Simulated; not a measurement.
Method: DFT PBE, scalar-relativistic, plane waves, PAW. Settings: cutoff 420 eV, Γ-centred meshes spaced at most about 0.3 Å⁻¹, and about 0.25 Å⁻¹ or finer for metals (2π included), Gaussian smearing. Collinear spin in cells that started with moments and kept them past the coarse steps, no spin elsewhere.

Each of these unrelaxed guesses is relaxed in cell and atoms within its symmetry. A guess keeps its type if space group and coordination stay and the shape of the cell changes little (axis ratios within about 15 %, angles within 6°); the volume may change.

1. Zn2CdO3

```
Zn Cd O
1.0
    -1.68025    1.68025    7.12872
     1.68025   -1.68025    7.12872
     1.68025    1.68025   -7.12872
Zn Cd O
2 1 3
Cartesian
  0.0000 0.0000 11.8812
  0.0000 0.0000 2.3762
  0.0000 0.0000 7.1287
  1.6803 0.0000 5.9406
  1.6803 0.0000 1.1881
  0.0000 1.6803 3.5644
```

2. EuZrF4 (collinear spin from parallel moments)

```
Eu Zr F
1.0
     3.77222    0.00000    0.00000
     0.00000    3.77222    0.00000
     0.00000    0.00000    5.33468
Eu Zr F
1 1 4
Direct
  0.00000 0.00000 0.00000
  0.50000 0.50000 0.50000
  0.50000 0.00000 0.72658
  0.00000 0.50000 0.27342
  0.50000 0.00000 0.27342
  0.00000 0.50000 0.72658
```

3. SiSe4

```
Si Se
1.0
     4.60218    0.00000    0.00000
     0.00000    4.60218    0.00000
     0.00000    0.00000    7.20282
Si Se
1 4
Direct
  0.00000 0.00000 0.00000
  0.50000 0.50000 0.32101
  0.50000 0.50000 0.67899
  0.00000 0.00000 0.30009
  0.00000 0.00000 0.69991
```

4. MgCd2S3

```
Mg Cd S
1.0
    -2.00027    2.00027    8.48645
     2.00027   -2.00027    8.48645
     2.00027    2.00027   -8.48645
Mg Cd S
1 2 3
Direct
  0.00000 0.00000 0.00000
  0.33333 0.33333 0.00000
  0.66667 0.66667 0.00000
  0.25000 0.75000 0.50000
  0.58333 0.08333 0.50000
  0.91667 0.41667 0.50000
```

Question: Which guesses survive the relaxation?

Answer: Guesses 1, 2 and 4 keep their type.

| guess | kept | start group | end group | V start (Å³/atom) | V end | b/a and c/a, end over start | nearest neighbours start | nearest neighbours end |
| --- | --- | --- | --- | --- | --- | --- | --- | --- |
| 1 | yes | I-4m2 | I-4m2 | 13.4 | 13.7 | 1.00, 1.02 | Cd 4, O 4, Zn 4 | Cd 4, O 4, Zn 4 |
| 2 | yes | P4/mmm | P4/mmm | 12.7 | 15.1 | 1.00, 0.98 | Eu 8, F 5, Zr 8 | Eu 8, F 5, Zr 8 |
| 3 | no | P4/mmm | P4/mmm | 30.5 | 35.3 | 1.00, 1.87 | Se 1, Si 2 | Se 1, Si 2 |
| 4 | yes | I-4m2 | I-4m2 | 22.6 | 25.0 | 1.00, 1.00 | Cd 4, Mg 4, S 4 | Cd 4, Mg 4, S 4 |

Neighbours count within 15 % of an atom's shortest distance; end groups are read at 0.02 Å (0.05 Å in metals).

Weakly bound directions are ill-defined at this level, which has no dispersion term (SiSe4 P4/mmm). In such compounds of Eu a zero gap at this level may well be an artefact, since no Hubbard U is applied. Another magnetic order may lie lower. Cells relaxed within their symmetry can be saddle points.

Timing: 4 of the runs behind this (PBE cell relaxation; inputs of 5 to 6 atoms) took 3.5 to 5.5 min of wall time each, on one thread of various Arm Neoverse and Intel Xeon processors. Launch command: `dft run input.yaml --threads 1 --pin off --max-ram 2560MiB --backend cpu --events-out ev --progress --plain --runs-dir out`. The hosts were shared with other jobs. The program was a development build.
